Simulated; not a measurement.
InGa3P4: stable or not

The structure comes from a generated guess, relaxed at this level; another structure or a mixture of phases may lie lower.

Theory: DFT PBE, scalar-relativistic, plane waves, PAW. Settings of the last relaxation (8-atom cell): 420 eV, 6×6×6 k points, Gaussian smearing of 0.02 eV, no spin polarisation.

```
In Ga P
1.0
     5.62090    0.00000    0.00000
     0.00000    5.62090    0.00000
     0.00000    0.00000    5.62090
In Ga P
1 3 4
Direct
  0.50000 0.50000 0.50000
  0.00000 0.00000 0.50000
  0.00000 0.50000 0.00000
  0.50000 0.00000 0.00000
  0.76001 0.76001 0.76001
  0.76001 0.23999 0.23999
  0.23999 0.76001 0.23999
  0.23999 0.23999 0.76001
```

Formation energies are uncorrected and refer to the elements' standard structures at the same level. The references include black phosphorus.

Problem. These tests were run: energy against the elements; random kick, then relaxation without symmetry; phonons at Γ; elastic tensor. What do they show?

Solution.

```tsv
test	result
energy against the elements	−0.364 eV/atom
random kick, then relaxation without symmetry	returns
phonons at Γ	lowest optical mode 82 cm⁻¹
elastic tensor	least eigenvalue 56 GPa
```

It fails none of these tests. Other phases of the system weren't compared here, so this isn't yet thermodynamic stability. Phonons away from Γ weren't computed.

The reference form of P is held partly by dispersion forces, which this level lacks. The kick test ran on a coarse mesh. The run for the phonons used a 6×6×6 k mesh. The run for the elastic tensor used a 6×6×6 k mesh.

Wall-clock times, where recorded: PBE single point (8 atoms), 2.2 s; PBE cell relaxation (8 atoms), 11 s; PBE phonon run, 4 min; PBE elastic-constant run (8 atoms), 5.2 min. They ran on 4 threads of Arm Neoverse V2. Launch command: `dft run input.yaml --threads 4 --pin off --max-ram 8192MiB --backend cpu --events-out ev --progress --plain --runs-dir out`. The times give a sense of scale, and aren't a controlled comparison. The hosts were shared with other jobs. The program was a development build.
